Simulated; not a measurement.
## TaPbS₂: settings compared

input.yaml:

```yaml
crystal:
  lattice:
    - [3.356625, 0.0, 0.0]
    - [-1.678312, 2.906925, 0.0]
    - [0.0, 0.0, 9.123384]
  atoms:
    - { symbol: Ta, position: [0.3333, 0.6667, 0.5] }
    - { symbol: S, position: [0.0, 0.0, 0.31] }
    - { symbol: S, position: [0.0, 0.0, 0.69] }
    - { symbol: Pb, position: [0.0, 0.0, 0.0] }
  symmetry: { tolerance: 0.0003 }
kpoints:
  mp_grid: { grid: [6, 6, 2], shift: [0, 0, 0] }
magnetization:
  spin_polarized: false
scf:
  occupations: { method: fermi_dirac }
hamiltonian:
  pseudopotentials: { kind: paw }
  xc: r2scan
basis:
  ecutwfc: 500
output:
  forces: true
  stress: true
  eigenvalues: true
relax:
  max_steps: 40
  cell: {}
```

The command:

```bash
dft run input.yaml --threads 1 --pin off --max-ram 2560MiB --backend cpu --events-out ev --progress --plain --runs-dir out
```

Origin of the cell: a known structure type with other elements, at an estimated volume, so it need not be a known compound.

The smearing width isn't typed, so it takes its default of 0.1 eV.

Output of this run (shortened):

```
Warning: the atoms were moved onto the symmetric positions of the space group found under crystal.symmetry.tolerance 3.0e-4 (fractional; no operation is sought that the atoms, as they stand i […]
Pseudopotentials: kind: paw
Pseudopotential: Ta, paw, valence charge 13, recommended cutoff 500 eV (meta_gga), Ta.paw
Pseudopotential: S, paw, valence charge 6, recommended cutoff 500 eV (meta_gga), S.paw
Pseudopotential: Pb, paw, valence charge 14, recommended cutoff 500 eV (meta_gga), Pb.paw
Functional definition: r2SCAN
  exchange = r2scan_x(k0 = k0, k1 = k1, a1 = a1)
  correlation = r2scan_c
Crystal: 4 atoms, lattice volume = 89.021 Å³
Basis set: ecut = 500 eV, 2241 PW (Γ), exchange–correlation on 100×100×288 points (64 copies of the dense FFT grid, shifted against one another)
Bands: 24, of which v1, the nominal top of the filled ones, is band 20 counted from 1 (19 counted from 0)
[… 12 lines left out …]
Initial density: superposition of atomic densities (neutral atoms: chi_scale 0, normalization atom), corrected by the library's trained network
Functional: x = r2scan, c = r2scan; τ floored in thin density (d = 2e-4 eV/Å³)
SCF iter   1: F=—  HF=-23680.319471 eV  Δρ=6.72e-3  dr2=6.63e-2  dr2_τ=2.71e-2
SCF iter   2: F=—  HF=-23680.372266 eV  Δρ=4.17e-3  dr2=4.15e-2  dr2_τ=2.16e-3
SCF iter   3: F=—  HF=-23680.371080 eV  Δρ=2.78e-3  dr2=4.48e-3  dr2_τ=2.06e-4
SCF iter   4: F=—  HF=-23680.372587 eV  Δρ=6.12e-4  dr2=1.67e-3  dr2_τ=1.26e-4
SCF iter   5: F=—  HF=-23680.372533 eV  Δρ=1.95e-4  dr2=4.13e-5  dr2_τ=7.26e-7
SCF iter   6: F=—  HF=-23680.372554 eV  Δρ=4.18e-5  dr2=2.12e-6  dr2_τ=6.63e-8
SCF iter   7: F=—  HF=-23680.372556 eV  Δρ=1.35e-5  dr2=3.44e-7  dr2_τ=5.49e-9
SCF iter   8: F=-23680.372556 eV  HF=-23680.372556 eV  Δρ=3.81e-6  dr2=2.09e-8  dr2_τ=7.70e-10
relax step   1: F+E_penalty+E_count = -23680.372556 eV  Δ(F+E_penalty+E_count) = +0.000e0 eV  max|allowed force component| = 2.770e0 eV/Å  Δτ_max = 0.0000 Å  P = -7.133 GPa  Ω = 89.021 Å³  (8 […]
relax step   2: F+E_penalty+E_count = -23680.906901 eV  Δ(F+E_penalty+E_count) = -5.343e-1 eV  max|allowed force component| = 6.267e-1 eV/Å  Δτ_max = 0.1933 Å  P = +2.990 GPa  Ω = 86.388 Å³ […]
relax step   3: F+E_penalty+E_count = -23680.936628 eV  Δ(F+E_penalty+E_count) = -2.973e-2 eV  max|allowed force component| = 1.309e-1 eV/Å  Δτ_max = 0.0203 Å  P = -0.709 GPa  Ω = 88.483 Å³ […]
relax step   4: F+E_penalty+E_count = -23680.938131 eV  Δ(F+E_penalty+E_count) = -1.503e-3 eV  max|allowed force component| = 1.080e-2 eV/Å  Δτ_max = 0.0036 Å  P = +0.081 GPa  Ω = 87.951 Å³ […]
relax step   5: F+E_penalty+E_count = -23680.938223 eV  Δ(F+E_penalty+E_count) = -9.223e-5 eV  max|allowed force component| = 8.178e-3 eV/Å  Δτ_max = 0.0013 Å  P = +0.002 GPa  Ω = 88.070 Å³ […]
relax step   6: F+E_penalty+E_count = -23680.938102 eV  Δ(F+E_penalty+E_count) = +1.210e-4 eV  max|allowed force component| = 8.126e-3 eV/Å  Δτ_max = 0.0000 Å  P = -0.000 GPa  Ω = 88.070 Å³  stress off target by 4.47e-2 GPa […]
SCF 6 converged in 6 iterations: F = -23680.938102 eV  dr2 = 3.46e-12
basis re-selected at this cell: Δ(F+E_penalty+E_count) = +1.210e-4 eV, ΔP = -0.002 GPa vs the last step (what re-selecting the basis moved, of the pressure what is left beyond the Pulay corre […]
SCF converged after 6 iterations
Free energy (F): -23680.938102 eV
Harris-Foulkes:  -23680.938102 eV  (|F-HF|=1.46e-11)
Internal energy: -23680.902471 eV  (E = F + TS)
E sigma→0 (E₀):  -23680.920287 eV
Entropy (-TS):   -0.035631 eV (-8.908 meV/atom)
Fermi energy:    10.454019 eV
--- Per-component energies (eV) ---
  E_band       = -248.711895
  E_kinetic    = 871.100717
  E_local      = -2383.273286  (includes V_loc(G=0)·N_el)
  E_nonlocal   = 421.161787
  E_hartree    = 921.711611
  E_xc         = -597.478816
  E_vxc        = -557.721306  (∫ρ·V_xc dr)
  E_paw        = -20075.565065  (= ΣΔE_a)
  E_vpaw       = -473.923043  (= ΣTr[D̂ρ^β])
  E_aug_tail   = 0.000108  (compensation charges beyond the density's cutoff)
  E_vtau       = 30.519938  (kinetic-family band-sum trace: ∫τ·v_τ [+ j·A + Jᵃ·Aᵃ] dr)
  E_ewald      = -2838.549216
  E_core_change = -0.010311  (= ΣΔE_core)
  E_smearing   = -0.035631  (= −TS)
  Σ components = -23680.938102   (vs F -23680.938102, Δ=0.00e0)
--- Forces (eV/Å), atoms counted from 1 ---
  atom   1  Ta     0.000000     0.000000     0.000000
  atom   2  S      0.000000     0.000000    -0.008126
  atom   3  S      0.000000     0.000000     0.008126
  atom   4  Pb     0.000000    -0.000000     0.000000
  max |Σ_I F_I| component: 1.64e-16 eV/Å
--- Stress (GPa, compression-positive) ---
       -0.022463       0.000000       0.000000
        0.000000      -0.022463       0.000000
        0.000000       0.000000       0.044659
  P = ⅓ Tr σ = -0.0001 GPa (-0.001 kbar)
--- Relaxed structure (5 steps of the walk, 5 accepted, 1 SCFs on fresh bases) ---
  F+E_penalty+E_count = -23680.938102 eV   max|allowed force component| = 8.126e-3 eV/Å   (the final SCF, on the basis selected at the relaxed cell)
  cell:  # Å, volume = 88.0701 Å³
    - [3.359312, -2.889e-7, 0.0]
    - [-1.679656, 2.909250, 0.0]
    - [0.0, 0.0, 9.011498]
  atoms:
    - { symbol: Ta, position: [0.333333, 0.666667, 0.500000] }
    - { symbol: S, position: [1.850e-17, 0.0, 0.329506] }
    - { symbol: S, position: [1.850e-17, 0.0, 0.670494] }
    - { symbol: Pb, position: [1.850e-17, 0.0, 1.616e-18] }
```

The same input was run again with these changes:

1. `hamiltonian.dispersion` default → d3bjatm; `kpoints.mp_grid.grid` [6, 6, 2] → [4, 4, 1]; `scf.algorithm` default → direct_min
2. `kpoints.mp_grid.grid` [6, 6, 2] → [3, 3, 1]; `scf.initial_density.chi_scale` default → 0.3
3. `hamiltonian.dispersion` default → d3bjatm
4. `accuracy` default → many; `scf.max_iter` default → 60

```json
{"run": "base", "end": "converged", "SCF iterations": "38", "volume (Å³/atom)": "22.02", "max force component (eV/Å)": "0.008", "moment (μB)": "–", "ΔE(σ→0) (meV/atom)": "0"}
{"run": "1", "end": "converged", "SCF iterations": "32", "volume (Å³/atom)": "21.48", "max force component (eV/Å)": "0.006", "moment (μB)": "–", "ΔE(σ→0) (meV/atom)": "–"}
{"run": "2", "end": "converged", "SCF iterations": "52", "volume (Å³/atom)": "21.95", "max force component (eV/Å)": "0.000", "moment (μB)": "–", "ΔE(σ→0) (meV/atom)": "38.82"}
{"run": "3", "end": "converged", "SCF iterations": "42", "volume (Å³/atom)": "21.73", "max force component (eV/Å)": "0.000", "moment (μB)": "–", "ΔE(σ→0) (meV/atom)": "–"}
{"run": "4", "end": "input refused", "SCF iterations": "0", "volume (Å³/atom)": "–", "max force component (eV/Å)": "–", "moment (μB)": "–", "ΔE(σ→0) (meV/atom)": "–"}
```

Energies are compared only where functional, datasets, charge and starting cell are the same.

Not properties of the system: run 1 (too coarse or loose: `kpoints.mp_grid.grid` = [4, 4, 1]), run 2 (too coarse or loose: `kpoints.mp_grid.grid` = [3, 3, 1]).

Caveats of the base run: no moments, though an odd count or open d shells may carry them; no spin-orbit coupling, though heavy elements are present; the k mesh is coarse if the cell is a metal; the relaxation held the start's symmetry, so the end may be a saddle point.

Time of the base run: 52 s on 1 thread of Arm Neoverse V1, with other jobs on the host, peak memory 0.52 GiB, from the program's own first density.
